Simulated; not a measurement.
# CoTe2 (P-3m1): a series of runs

The runs below take CoTe2 through single point, with r2SCAN+U, PBEsol+U.

All numbers are computed with an electronic-structure code; they aren't measurements. Logs are shortened: lines on timing, memory, paths and dates and some standing lists are left out, and cuts for length are marked.

## (1) The structure

It takes space group P-3m1 (No. 164, trigonal). Conventional cell: a = 3.849 Å, b = 3.849 Å, c = 6.209 Å, α = 90.00°, β = 90.00°, γ = 120.00°. Co (site symmetry -3m) is surrounded by 6 Te at 2.72 Å. Te (site symmetry 3m) is surrounded by 3 Co at 2.72 Å.

Measurements of this composition are mostly on another form, of space group No. 58.

## (2) Single point, r2SCAN+U, collinear spin, random start

input.yaml reads:

```yaml
crystal:
  lattice:
    - [3.8490625, 0.0, 0.0]
    - [-1.92453125, 3.33338591, 0.0]
    - [0.0, 0.0, 6.20933668]
  atoms:
    - { symbol: Co, position: [0.0, 0.0, 0.0], spin: -0.33 }
    - { symbol: Te, position: [0.3333333333, 0.6666666667, 0.252] }
    - { symbol: Te, position: [0.6666666667, 0.3333333333, 0.748] }
hamiltonian:
  xc: r2scan
  pseudopotentials: { kind: paw }
  hubbard: { sites: [{ species: Co, l: d, u_eff: 6.0 }] }
magnetization:
  spin_polarized: true
kpoints:
  mp_grid: { grid: [6, 6, 3] }
scf:
  occupations: { method: gaussian, width: 0.05 }
output:
  forces: true
  stress: true
  eigenvalues: true
```

Potentials or basis: built-in PAW.

Launch:

```bash
$ dft run input.yaml --threads 2 --pin off --max-ram 5632MiB --backend cpu --events-out ev --progress --plain --runs-dir out
```

The program printed:

```text
Warning: RAYON_NUM_THREADS=2 ignored (pool sized by the plan → 2); use --threads N
Co: projections on atomic orbitals take those of the free atom [Ne] 3s2 3p6 3d7 4s2, of charge +0.00 (hamiltonian.pseudopotentials.projection_atoms); the dataset's partial waves leave at most 1.4e-6 of an orbital's norm unspanned inside its sphere
Te: projections on atomic orbitals take those of the free atom [Kr] 4d10 5s2 5p4, of charge +0.00 (hamiltonian.pseudopotentials.projection_atoms); the dataset's partial waves leave at most 7.8e-6 of an orbital's norm unspanned inside its sphere
Engine: dft, aarch64-unknown-linux-gnu
Pseudopotentials: kind: paw
Pseudopotential: Co, paw, valence charge 17, recommended cutoff 500 eV (meta_gga), Co.paw
Pseudopotential: Te, paw, valence charge 16, recommended cutoff 500 eV (meta_gga), Te.paw
Functional definition: r2SCAN
  parameter k0 = 0.174
  parameter k1 = 0.065
  parameter a1 = 4.9479
  exchange = r2scan_x(k0 = k0, k1 = k1, a1 = a1)
  correlation = r2scan_c
Crystal: 3 atoms, lattice volume = 79.668 Å³
Basis set: ecut = 500 eV, 1985 PW (Γ), exchange–correlation on 120×120×192 points (64 copies of the dense FFT grid, shifted against one another)
Bands: 30, of which v1, the nominal top of the filled ones, is band 25 counted from 1 (24 counted from 0)
Symmetry: 12 space group operations
Space group: P-3m1 (ITA 164), of the structure as read, at distance tolerance 4.3e-5 Å
Magnetic group: BNS 164.85 (UNI 1315), of the structure as read, at distance tolerance 4.3e-5 Å
k-points: 17 of 108
Non-local potential: Co, projectors of the file, l = 0: 3, l = 1: 2, l = 2: 3, l = 3: 1
Non-local potential: Te, projectors of the file, l = 0: 2, l = 1: 2, l = 2: 2, l = 3: 2
PAW form: soft (Blöchl's): semilocal exchange-correlation on the pseudo side does not see the compensation charge
PAW frozen core: Co, regenerated for the run's functional (the file was generated under x = pbe(κ = 0.804, μ = 0.2195149727645171), c = pbe(β = 0.06672455060314922))
PAW frozen core: Te, regenerated for the run's functional (the file was generated under x = pbe(κ = 0.804, μ = 0.2195149727645171), c = pbe(β = 0.06672455060314922))
PAW one-centre angular grid: Co, 590 points (default); XC on 160 Gauss nodes
PAW one-centre angular grid: Te, 590 points (default); XC on 160 Gauss nodes
Initial density: superposition of atomic densities (chi_scale 0.1, normalization cell)
Starting moments: Σ|m| = 0.33 μB on 1 of 3 sites
[... 71 lines left out ...]
spin=Collinear: Kerker preconditioning applied to the charge; magnetization (m = ρ↑ − ρ↓) channel mixes plain (no charge-response kernel on spin).
SCF iter   2: F=-19118.962123 eV  HF=-19118.962656 eV  |F-HF|=5.33e-4  |Δ(HF+E_count)|=   7.64e-4  Δρ=5.84e-4 (↑5.84e-4 ↓3.51e-4)  dr2=6.76e-4  dr2_τ=3.86e-6  dr2_m=2.13e-5  M=-1.463 μB ∫|m|=3.544 μB  ethr=2.04e-6  ⟨swp⟩=1.2  Hψ=9547  notcnv=0
SCF iter   3: F=-19118.963409 eV  HF=-19118.963416 eV  |F-HF|=7.11e-6  |Δ(HF+E_count)|=   7.60e-4  Δρ=8.71e-5 (↑8.71e-5 ↓2.98e-5)  dr2=1.01e-5  dr2_τ=4.36e-8  dr2_m=7.03e-7  M=-1.463 μB ∫|m|=3.548 μB  ethr=1.78e-6  ⟨swp⟩=1.0  Hψ=4511  notcnv=0
SCF iter   4: F=-19118.963420 eV  HF=-19118.963420 eV  |F-HF|=5.28e-9  |Δ(HF+E_count)|=   4.01e-6  Δρ=2.30e-6 (↑2.30e-6 ↓1.60e-6)  dr2=8.52e-9  dr2_τ=9.38e-11  dr2_m=5.86e-10  M=-1.463 μB ∫|m|=3.548 μB  ethr=2.04e-10  ⟨swp⟩=2.0  Hψ=4859  notcnv=0
SCF 4 converged in 4 iterations: F = -19118.963420 eV  dr2 = 8.52e-9
an SCF along what the orbitals of the run's state read of its open shells (or to have them read: on a GPU, or by another smearing), with 8 of the crystal's symmetry operations given up (34 k-points in place of 17), reached no lower state that the run goes on to. This is no proof of a minimum
SCF converged after 2 iterations
Magnetization: -1.4630 μB (23.7685 up, 25.2315 down)
Absolute magnetization: 3.5506 μB (∫|ρ↑−ρ↓|, with the PAW one-centre terms)
Spin contamination: 1.0041 ħ² per cell (⟨S²⟩ above its minimum at these occupations)
Per-site moments (μB) at R_I (Å): [(-2.4731876139158637, 1.1211260425110767), (0.301834332115391, 1.1211260425110767), (0.301834332115391, 1.121126042511077)]
Free energy (F): -19118.963420 eV
Harris-Foulkes:  -19118.963420 eV  (|F-HF|=6.54e-9)
Internal energy: -19118.958114 eV  (E = F + TS)
E sigma→0 (E₀):  -19118.960767 eV
Entropy (-TS):   -0.005306 eV (-1.769 meV/atom)
Fermi energy:    9.509833 eV
--- Per-component energies (eV) ---
  E_band       = -961.183392
  E_kinetic    = 805.876466
  E_local      = -6797.286708  (includes V_loc(G=0)·N_el)
  E_nonlocal   = -156.728015
  E_hartree    = 3459.907285
  E_xc         = -384.457535
  E_vxc        = -447.450390  (∫ρ·V_xc dr)
  E_hubbard    = 1.355873  (on-site DFT+U / exact-exchange correction)
  E_vhub       = -19.497953  (the Hubbard potential's part of the band-sum identity)
  E_paw        = -10899.885587  (= ΣΔE_a)
  E_vpaw       = -1293.618734  (= ΣTr[D̂ρ^β])
  E_aug_tail   = -0.000045  (compensation charges beyond the density's cutoff)
  E_vtau       = 27.703682  (kinetic-family band-sum trace: ∫τ·v_τ [+ j·A + Jᵃ·Aᵃ] dr)
  E_ewald      = -5148.014352
  E_core_change = 0.274505  (= ΣΔE_core)
  E_smearing   = -0.005306  (= −TS)
  E_closure    = 0.000000  (closes the sum)
  Σ components = -19118.963420   (vs F -19118.963420, Δ=0.00e0)
--- Forces (eV/Å), atoms counted from 1 ---
  atom   1  Co    -0.00000000    -0.00000000     0.00000000
  atom   2  Te     0.00000000     0.00000000     0.06784725
  atom   3  Te    -0.00000000    -0.00000000    -0.06784725
  max |Σ_I F_I| component: 1.39e-17 eV/Å
--- Stress (GPa, compression-positive) ---
        2.292397      -0.000000      -0.000000
       -0.000000       2.292397      -0.000000
       -0.000000      -0.000000      -0.216871
  P = ⅓ Tr σ = 1.4560 GPa (14.560 kbar)
--- Band table (eV; the first three rows and the last of 34) ---
  k-point 0 ↑: bands = ["-87.8522", "-49.8333", "-49.7761", "-49.7761", "-27.8928", "-27.8928", "-27.8902", "-27.8902", "-27.8795", "-27.8795", "-27.8774", "-27.8753", "-27.8751", "-27.8751", "-3.6121", "-1.7403", "4.1463", "4.5386", "4.5386", "8.3365", "8.3365", "10.1167", "10.1167", "10.4051", "12.2767", "12.6711", "12.6711", "14.8682", "15.7679", "16.7635"]
  k-point 1 ↑: bands = ["-87.8522", "-49.8333", "-49.7761", "-49.7761", "-27.8929", "-27.8929", "-27.8899", "-27.8899", "-27.8795", "-27.8795", "-27.8769", "-27.8758", "-27.8753", "-27.8753", "-3.3249", "-2.2864", "4.5379", "4.5379", "5.4448", "8.3657", "8.4354", "8.4354", "9.8998", "9.8998", "12.4054", "12.8997", "12.8997", "15.1473", "16.4250", "16.4250"]
  k-point 2 ↑: bands = ["-87.8522", "-49.8333", "-49.7764", "-49.7762", "-27.8929", "-27.8921", "-27.8905", "-27.8887", "-27.8800", "-27.8788", "-27.8764", "-27.8756", "-27.8744", "-27.8741", "-3.3147", "-1.5825", "4.4154", "4.5256", "4.5383", "7.3756", "8.1777", "8.5109", "9.7292", "9.9253", "12.4066", "12.5183", "12.6325", "15.2549", "16.5489", "17.0360"]
  k-point 16 ↓: bands = ["-91.9071", "-54.2022", "-53.4716", "-53.4716", "-27.8239", "-27.8225", "-27.8225", "-27.8213", "-27.8139", "-27.8133", "-27.8133", "-27.8103", "-27.8034", "-27.8034", "-1.1017", "-1.1017", "1.7799", "2.5681", "2.5681", "3.0308", "3.0308", "5.0035", "6.2521", "6.2521", "6.6014", "9.9443", "9.9443", "14.2171", "16.2378", "16.2378"]
Occupation matrices written to <dir>
```

Wall time 1.8 min (2 threads of Arm Neoverse V1, shared host); peak memory 0.92 GiB.

Results:

- Free energy: -19118.9634 eV
- Pressure: 1.5 GPa
- Largest force: 0.068 eV/Å
- Band gap on the k mesh: none (metal or under the smearing width)
- Net moment: -1.46 μB per cell
- Absolute moment: 3.55 μB per cell
- Site moments: Co -2.47; Te +0.30 μB

Forces in eV/Å, atoms in the order of the input:
```
Co   0.000  0.000  0.000
Te   0.000  0.000  0.068
Te   0.000  0.000 -0.068
```

Stress tensor (GPa, compression positive):
```
 2.29  0.00  0.00
 0.00  2.29  0.00
 0.00  0.00 -0.22
```

Levels at points of the mesh, in eV from the Fermi level:
Spin up:
```tsv
k point	band 22	band 23	band 24	band 25	band 26	band 27
(0.00, 0.00, 0.00)	0.61	0.61	0.90	2.77	3.16	3.16
(0.00, -0.50, 0.00)	-1.82	-1.81	-0.53	2.32	2.93	3.00
```
Spin down:
```tsv
k point	band 22	band 23	band 24	band 25	band 26	band 27	band 28	band 29
(0.00, 0.00, 0.00)	-4.76	1.13	1.13	1.16	1.16	1.51	5.36	5.78
(0.00, -0.50, 0.00)	-4.25	-3.56	-2.56	-1.41	-0.50	1.26	3.92	5.82
```

Eigenvalues of the final occupation matrices:
```tsv
site	spin	trace	eigenvalues
site 1	1	2.46	0.03 0.22 0.22 0.99 0.99
site 1	2	4.94	0.98 0.98 1.00 1.00 1.00
```

Caveat: the magnetic or orbital state may not be the lowest; a cell with one magnetic atom can't hold antiferromagnetic order, which such compounds often take; the PAW data sets come from PBE, with cores solved anew for the run's functional, which leaves a small shift of forces and pressure; the U is typed as a test and isn't derived for this compound.

## (3) Single point, PBEsol+U, collinear spin, random start

input.yaml reads:

```yaml
crystal:
  lattice:
    - [3.8490625, 0.0, 0.0]
    - [-1.92453125, 3.33338591, 0.0]
    - [0.0, 0.0, 6.20933668]
  atoms:
    - { symbol: Co, position: [0.0, 0.0, 0.0], spin: 0.28 }
    - { symbol: Te, position: [0.3333333333, 0.6666666667, 0.252] }
    - { symbol: Te, position: [0.6666666667, 0.3333333333, 0.748] }
hamiltonian:
  xc: pbesol
  pseudopotentials: { kind: paw }
  hubbard: { sites: [{ species: Co, l: d, u_eff: 3.0 }] }
magnetization:
  spin_polarized: true
kpoints:
  mp_grid: { grid: [6, 6, 3] }
scf:
  occupations: { method: gaussian, width: 0.05 }
output:
  forces: true
  stress: true
  eigenvalues: true
  write_density: true
  write_potential: true
  elf: true
  volumetric_format: npy
```

Potentials or basis: built-in PAW.

Launch:

```bash
$ dft run input.yaml --threads 2 --pin off --max-ram 5632MiB --backend cpu --events-out ev --progress --plain --runs-dir out
```

The program printed:

```text
Warning: RAYON_NUM_THREADS=2 ignored (pool sized by the plan → 2); use --threads N
Co: projections on atomic orbitals take those of the free atom [Ne] 3s2 3p6 3d7 4s2, of charge +0.00 (hamiltonian.pseudopotentials.projection_atoms); the dataset's partial waves leave at most 1.4e-6 of an orbital's norm unspanned inside its sphere
Te: projections on atomic orbitals take those of the free atom [Kr] 4d10 5s2 5p4, of charge +0.00 (hamiltonian.pseudopotentials.projection_atoms); the dataset's partial waves leave at most 7.8e-6 of an orbital's norm unspanned inside its sphere
[... 2 set-up lines as earlier in the session ...]
Pseudopotential: Co, paw, valence charge 17, recommended cutoff 420 eV (normal), Co.paw
Pseudopotential: Te, paw, valence charge 16, recommended cutoff 420 eV (normal), Te.paw
Functional definition: PBEsol
  exchange = pbesol_x
  correlation = pbesol_c
Crystal: 3 atoms, lattice volume = 79.668 Å³
Basis set: ecut = 420 eV, 1557 PW (Γ), exchange–correlation on 54×54×90 points (8 copies of the dense FFT grid, shifted against one another)
Bands: 30, of which v1, the nominal top of the filled ones, is band 25 counted from 1 (24 counted from 0)
[... 2 set-up lines as earlier in the session ...]
Magnetic group: BNS 164.85 (UNI 1315), of the structure as read, at distance tolerance 4.3e-5 Å
k-points: 17 of 108
[... 3 set-up lines as earlier in the session ...]
PAW frozen core: Co, regenerated for the run's functional, and the local potential with it (the file was generated under x = pbe(κ = 0.804, μ = 0.2195149727645171), c = pbe(β = 0.06672455060314922))
PAW frozen core: Te, regenerated for the run's functional, and the local potential with it (the file was generated under x = pbe(κ = 0.804, μ = 0.2195149727645171), c = pbe(β = 0.06672455060314922))
PAW one-centre angular grid: Co, 590 points (default); XC on 64 Gauss nodes
PAW one-centre angular grid: Te, 590 points (default); XC on 64 Gauss nodes
[... 1 set-up line as earlier in the session ...]
Starting moments: Σ|m| = 0.28 μB on 1 of 3 sites
Initial wavefunctions: pseudopotential atomic-orbital guess
Functional: x = pbesol(κ = 0.804, μ = 0.12345679012345678), c = pbesol(β = 0.046)
SCF iter   1: F=—  HF=-18897.173164 eV  |F-HF|=—  |Δ(HF+E_count)|=         —  Δρ=1.16e-1 (↑9.59e-2 ↓1.16e-1)  dr2=4.11e1  dr2_m=7.46e-2  M=0.026 μB ∫|m|=0.095 μB  β_m=0.30  ethr=3.10e-3  ⟨swp⟩=6.4  Hψ=4207  notcnv=0
preconditioner: auto → Resta (q_TF=auto, 2.516 Å⁻¹)  ε∞=6.5  [insulator: Δε(μ)=0.064 eV  Ē_g=8.159 eV  σ=0.050 eV  W_gap=0.60  n_scr=22 (ndim 8)  ℏωp=19.1 eV  f_vac=0.014  D(μ)=1.42/eV (n_scr^D=2)  ε∞_Penn≈6.5]
[... 86 lines left out ...]
Internal energy: -18893.959151 eV  (E = F + TS)
E sigma→0 (E₀):  -18893.961060 eV
Entropy (-TS):   -0.003820 eV (-1.273 meV/atom)
Fermi energy:    9.529412 eV
--- Per-component energies (eV) ---
  E_band       = -895.665973
  E_kinetic    = 807.617023
  E_local      = -6813.683816  (includes V_loc(G=0)·N_el)
  E_nonlocal   = -151.899165
  E_hartree    = 3466.318669
  E_xc         = -400.441352
  E_vxc        = -407.457992  (∫ρ·V_xc dr)
  E_hubbard    = 1.215657  (on-site DFT+U / exact-exchange correction)
  E_vhub       = -9.127504  (the Hubbard potential's part of the band-sum identity)
  E_paw        = -10656.009501  (= ΣΔE_a)
  E_vpaw       = -1253.748590  (= ΣTr[D̂ρ^β])
  E_aug_tail   = -0.000363  (compensation charges beyond the density's cutoff)
  E_ewald      = -5148.014352
  E_core_change = 0.938050  (= ΣΔE_core)
  E_smearing   = -0.003820  (= −TS)
  E_closure    = 0.000000  (closes the sum)
  Σ components = -18893.962970   (vs F -18893.962970, Δ=0.00e0)
--- Forces (eV/Å), atoms counted from 1 ---
  atom   1  Co     0.00000000     0.00000000     0.00000000
  atom   2  Te    -0.00000000     0.00000000    -0.75654025
  atom   3  Te     0.00000000    -0.00000000     0.75654025
  max |Σ_I F_I| component: 1.11e-16 eV/Å
--- Stress (GPa, compression-positive) ---
       -5.757645      -0.000000      -0.000000
       -0.000000      -5.757645      -0.000000
       -0.000000      -0.000000      -8.226111
  P = ⅓ Tr σ = -6.5805 GPa (-65.805 kbar)
--- Band table (eV; the first three rows and the last of 34) ---
  k-point 0 ↑: bands = ["-86.1492", "-50.3273", "-49.1878", "-49.1878", "-27.1624", "-27.1624", "-27.1616", "-27.1616", "-27.1522", "-27.1522", "-27.1477", "-27.1464", "-27.1464", "-27.1455", "-2.9438", "-1.1683", "3.8620", "5.3203", "5.3203", "5.5949", "6.2046", "6.2046", "10.3803", "10.3803", "10.6801", "10.7117", "10.7117", "14.2337", "14.6133", "16.4096"]
  k-point 1 ↑: bands = ["-86.1492", "-50.3273", "-49.1878", "-49.1878", "-27.1624", "-27.1624", "-27.1617", "-27.1617", "-27.1509", "-27.1509", "-27.1476", "-27.1476", "-27.1472", "-27.1460", "-2.6561", "-1.7097", "4.4013", "5.3269", "5.3269", "6.2058", "6.2058", "6.2820", "8.6978", "10.1311", "10.1311", "11.0230", "11.0230", "14.5101", "15.4917", "16.0709"]
  k-point 2 ↑: bands = ["-86.1492", "-50.3273", "-49.1881", "-49.1879", "-27.1623", "-27.1617", "-27.1609", "-27.1600", "-27.1524", "-27.1523", "-27.1474", "-27.1466", "-27.1464", "-27.1447", "-2.6597", "-1.0435", "4.1278", "5.3004", "5.3438", "5.6281", "6.0680", "6.2245", "8.4112", "9.4451", "9.5043", "10.7665", "10.9608", "14.6877", "15.7474", "16.3605"]
  k-point 16 ↓: bands = ["-83.9636", "-47.7202", "-47.2876", "-47.2876", "-27.1745", "-27.1731", "-27.1731", "-27.1723", "-27.1681", "-27.1678", "-27.1678", "-27.1649", "-27.1599", "-27.1599", "-0.9254", "-0.9254", "5.1865", "5.3568", "5.3568", "6.5367", "7.5891", "7.5891", "8.4431", "8.4431", "10.5390", "11.0007", "11.0007", "14.1866", "15.7813", "15.7813"]
Occupation matrices written to <dir>
```

Wall time 49 s (2 threads of Arm Neoverse V1, shared host); peak memory 0.71 GiB.

What came out:

| Item | Value |
| --- | --- |
| Free energy | -18893.9630 eV |
| Pressure | -6.6 GPa |
| Largest force | 0.757 eV/Å |
| Band gap on the k mesh | none (metal or under the smearing width) |
| Net moment | 1.68 μB per cell |
| Absolute moment | 2.22 μB per cell |
| Site moments | Co +1.90; Te -0.08 μB |

Forces on the atoms (eV/Å):
```
Co   0.000  0.000  0.000
Te   0.000  0.000 -0.757
Te   0.000  0.000  0.757
```

Eigenvalues of the final occupation matrices:
```tsv
site	spin	trace	eigenvalues
site 1	1	4.80	0.92 0.92 0.98 0.98 0.99
site 1	2	2.91	0.07 0.45 0.45 0.97 0.97
```

Caveat: the magnetic or orbital state may not be the lowest; this functional lacks dispersion, which binds the layers, so the pressure and a relaxed spacing across them are unreliable; a cell with one magnetic atom can't hold antiferromagnetic order, which such compounds often take; the PAW data sets come from PBE, with cores solved anew for the run's functional, which leaves a small shift of forces and pressure; the U is typed as a test and isn't derived for this compound.
